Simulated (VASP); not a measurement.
**RbCl (strained rocksalt): one PBE single-point calculation in two programs**

```cif
data_structure
_symmetry_space_group_name_H-M 'P 1'
_symmetry_Int_Tables_number 1
_cell_length_a 4.6635
_cell_length_b 4.6635
_cell_length_c 4.6751
_cell_angle_alpha 59.917
_cell_angle_beta 59.917
_cell_angle_gamma 60.166
_cell_volume 71.89
loop_
_atom_site_label
_atom_site_type_symbol
_atom_site_fract_x
_atom_site_fract_y
_atom_site_fract_z
_atom_site_occupancy
Rb1 Rb 0.00000 0.00000 0.00000 1
Cl1 Cl 0.50000 0.50000 0.50000 1
```

Datasets and cutoffs are each program's own. VASP's cell holds 16 valence electrons and the unnamed code's 16. The unnamed code's stress includes a Pulay correction; VASP's doesn't.

Cutoffs: 520 eV in VASP, 420 eV in the unnamed code. k meshes: 6×6×6 and 6×6×6.

|  | VASP | unnamed code |
| --- | --- | --- |
| gap between bands v and c | 4.97 eV | 4.97 eV |
| least direct gap | 4.97 eV | 4.97 eV |
| pressure | 0.7 GPa | 0.7 GPa |

Band v is the last that the valence electrons fill when counted band by band, and c is the next. Levels in eV from the top of v, the unnamed code:

```tsv
point	v−1	v	c	c+1
Γ	-0.01	0.00	4.97	7.96
X	-0.11	-0.10	6.21	8.02
K	-0.28	-0.22	6.93	8.68
L	-0.33	-0.33	7.71	7.94
W	-0.24	-0.23	7.64	7.65
```

VASP:

```tsv
point	v−1	v	c	c+1
Γ	-0.01	0.00	4.97	7.97
X	-0.11	-0.10	6.21	8.02
K	-0.28	-0.22	6.93	8.69
L	-0.34	-0.33	7.72	7.94
W	-0.25	-0.24	7.65	7.66
```

The PBE single point behind this (2 atoms in its input) took 28 s on one MPI rank of Intel Xeon Platinum 8488C. Launch command: `mpirun -np 1 vasp_std`. The host was shared with other jobs, which can slow a run.
